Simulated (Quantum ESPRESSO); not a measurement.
# RuAl(110), stepped through the number of layers, part 2 of 7

What law, if any, do the results for RuAl(110) follow against the number of layers?

Quantum ESPRESSO 7.5; plane-wave DFT, PBE, GBRV ultrasoft pseudopotentials.

So far. Step 2 (Variable-cell relaxation of the reference):  The last row is no step: it is a fresh SCF in the final cell with a new plane-wave basis, -0 meV from the row before.

The structure was built from a prototype and need not be the compound's stable phase.

### 3. Ground state of the reference

A bulk run at that cell gives the reference energy and levels.

ref.bulk.in reads:

```
&control
  prefix = 'ref.bulk'
  outdir = './out'
  pseudo_dir = './pseudo'
  calculation = 'scf'
  tprnfor = .true.
/
&system
  ibrav = 0
  nat = 4
  ntyp = 2
  ecutwfc = 40
  ecutrho = 200
  occupations = 'smearing'
  smearing = 'mv'
  degauss = 0.02
/
&electrons
  conv_thr = 1e-09
  mixing_beta = 0.4
  electron_maxstep = 120
/
ATOMIC_SPECIES
  Ru  101.0700  ru_pbe_v1.2.uspp.F.UPF
  Al  26.9815  al_pbe_v1.uspp.F.UPF
CELL_PARAMETERS angstrom
  3.00399312500000 0.00000000000000 0.00000000000000
  0.00000000000000 4.24681442200000 0.00000000000000
  0.00000000000000 0.00000000000000 4.24681442200000
ATOMIC_POSITIONS crystal
  Ru  0.000000000000 0.000000000000 0.000000000000
  Al  0.500000000000 0.500000000000 0.000000000000
  Ru  0.000000000000 0.500000000000 0.500000000000
  Al  0.500000000000 0.000000000000 0.500000000000
K_POINTS automatic
  14 10 10 0 0 0
```

Started as:

```sh
$ OMP_NUM_THREADS=1 mpirun -n 8 pw.x -nk 8 -in ref.bulk.in > ref.bulk.out
```

The program printed:

```text
[banner, memory and clock lines left out]
Program PWSCF v.7.5 starts
[citation notice left out]

[...]
Message from routine setup:
[...]
bravais-lattice index     =            0
     lattice parameter (alat)  =       5.6767  a.u.
     unit-cell volume          =     365.6134 (a.u.)^3
     number of atoms/cell      =            4
     number of atomic types    =            2
     number of electrons       =        38.00
     number of Kohn-Sham states=           23
     kinetic-energy cutoff     =      40.0000  Ry
     charge density cutoff     =     200.0000  Ry
     scf convergence threshold =      1.0E-09
     mixing beta               =       0.4000
     number of iterations used =            8  plain     mixing
     Exchange-correlation= SLA  PW   PBE  PBE
                           (   1   4   3   4   0   0   0)

[...]
PseudoPot. # 1 for Ru read from file:
     ./pseudo/ru_pbe_v1.2.uspp.F.UPF
     Pseudo is Ultrasoft + core correction, Zval = 16.0
     Generated by new atomic code, or converted to UPF format
     Using radial grid of  967 points,  6 beta functions with:
                l(1) =   0
                l(2) =   0
                l(3) =   1
                l(4) =   1
                l(5) =   2
                l(6) =   2
     Q(r) pseudized with  8 coefficients,  rinner =    1.300   1.300   1.300
                                                       1.300   1.300

     PseudoPot. # 2 for Al read from file:
     ./pseudo/al_pbe_v1.uspp.F.UPF
     Pseudo is Ultrasoft + core correction, Zval =  3.0
     Generated by new atomic code, or converted to UPF format
     Using radial grid of  893 points,  3 beta functions with:
                l(1) =   0
                l(2) =   1
                l(3) =   2
     Q(r) pseudized with  8 coefficients,  rinner =    0.900   0.900   0.900
                                                       0.900   0.900

     atomic species   valence    mass     pseudopotential
     Ru               16.00   101.07000     Ru( 1.00)
     Al                3.00    26.98150     Al( 1.00)

     16 Sym. Ops., with inversion, found

[...]
number of k points=   168  Marzari-Vanderbilt smearing, width (Ry)=  0.0200

     Number of k-points >= 100: set verbosity='high' to print them.

     Dense  grid:    17457 G-vectors     FFT dimensions: (  25,  40,  40)

     Smooth grid:    12491 G-vectors     FFT dimensions: (  24,  36,  36)

     Initial potential from superposition of free atoms

     starting charge      35.9950, renormalised to      38.0000

     negative rho (up, down):  1.598E-01 0.000E+00
     Starting wfcs are   34 randomized atomic wfcs

     per-process dynamical memory:    31.0 Mb

     Self-consistent Calculation

     iteration #  1     ecut=    40.00 Ry     beta= 0.40
     Davidson diagonalization with overlap
     ethr =  1.00E-02,  avg # of iterations =  2.5

     negative rho (up, down):  1.596E-01 0.000E+00

     total energy              =    -400.82137429 Ry
     estimated scf accuracy    <       4.27437971 Ry

     iteration #  2     ecut=    40.00 Ry     beta= 0.40
[...]
negative rho (up, down):  1.581E-01 0.000E+00

[...]
total energy              =    -401.95457975 Ry
     estimated scf accuracy    <       0.99299805 Ry

     iteration #  3     ecut=    40.00 Ry     beta= 0.40
[...]
negative rho (up, down):  1.565E-01 0.000E+00

[...]
total energy              =    -402.11362808 Ry
     estimated scf accuracy    <       0.01973013 Ry

     iteration #  4     ecut=    40.00 Ry     beta= 0.40
[...]
negative rho (up, down):  1.570E-01 0.000E+00

[...]
total energy              =    -402.11665320 Ry
     estimated scf accuracy    <       0.00395991 Ry

     iteration #  5     ecut=    40.00 Ry     beta= 0.40
[...]
negative rho (up, down):  1.571E-01 0.000E+00

[...]
total energy              =    -402.11698275 Ry
     estimated scf accuracy    <       0.00309240 Ry

     iteration #  6     ecut=    40.00 Ry     beta= 0.40
[...]
negative rho (up, down):  1.566E-01 0.000E+00

[...]
total energy              =    -402.11708828 Ry
     estimated scf accuracy    <       0.00037879 Ry

[...]
iteration # 10     ecut=    40.00 Ry     beta= 0.40
[...]
negative rho (up, down):  1.564E-01 0.000E+00

[...]
total energy              =    -402.11713959 Ry
     estimated scf accuracy    <       0.00000017 Ry

     iteration # 11     ecut=    40.00 Ry     beta= 0.40
[...]
negative rho (up, down):  1.564E-01 0.000E+00

[...]
total energy              =    -402.11713961 Ry
     estimated scf accuracy    <       0.00000002 Ry

     iteration # 12     ecut=    40.00 Ry     beta= 0.40
[...]
negative rho (up, down):  1.564E-01 0.000E+00

[...]
total energy              =    -402.11713961 Ry
     estimated scf accuracy    <          1.6E-09 Ry

     iteration # 13     ecut=    40.00 Ry     beta= 0.40
[...]
negative rho (up, down):  1.564E-01 0.000E+00

[...]
End of self-consistent calculation

     Number of k-points >= 100: set verbosity='high' to print the bands.

     the Fermi energy is    15.9876 ev

!    total energy              =    -402.11713961 Ry
     estimated scf accuracy    <          1.6E-10 Ry
     smearing contrib. (-TS)   =       0.00139795 Ry
     internal energy E=F+TS    =    -402.11853756 Ry

     The total energy is F=E-TS. E is the sum of the following terms:
     one-electron contribution =    -140.30857539 Ry
     hartree contribution      =      91.12103200 Ry
     xc contribution           =     -60.83952559 Ry
     ewald contribution        =    -292.09146858 Ry

     convergence has been achieved in  13 iterations

     negative rho (up, down):  1.564E-01 0.000E+00

     Forces acting on atoms (cartesian axes, Ry/au):

     atom    1 type  1   force =     0.00000000    0.00000000    0.00000000
     atom    2 type  2   force =     0.00000000    0.00000000    0.00000000
     atom    3 type  1   force =     0.00000000    0.00000000    0.00000000
     atom    4 type  2   force =     0.00000000    0.00000000    0.00000000

     Total force =     0.000000     Total SCF correction =     0.000000

[...]
```

It took 14 s on 8 MPI ranks of Arm Neoverse V2, shared host; peak memory 0.55 GiB.

Numbers from this step:

```
free energy : -5471.0824 eV
```

(Part 2 of 7 ends here.)

[Logs are printed without paths, hosts, clocks, repeated set-up lines and the standing remarks that a program may print on its own settings, such as how far it seeks lower states.]

[Hosts, paths, dates, database ids (printed as entryN), source tags and the programs' standing remarks are cut or masked in the printed files.]

[Maps of the electrostatic potential energy from the unnamed code leave out the sawtooth potential of an applied field or a dipole correction, so their vacuum need not be flat; planar profiles and work functions include it.]
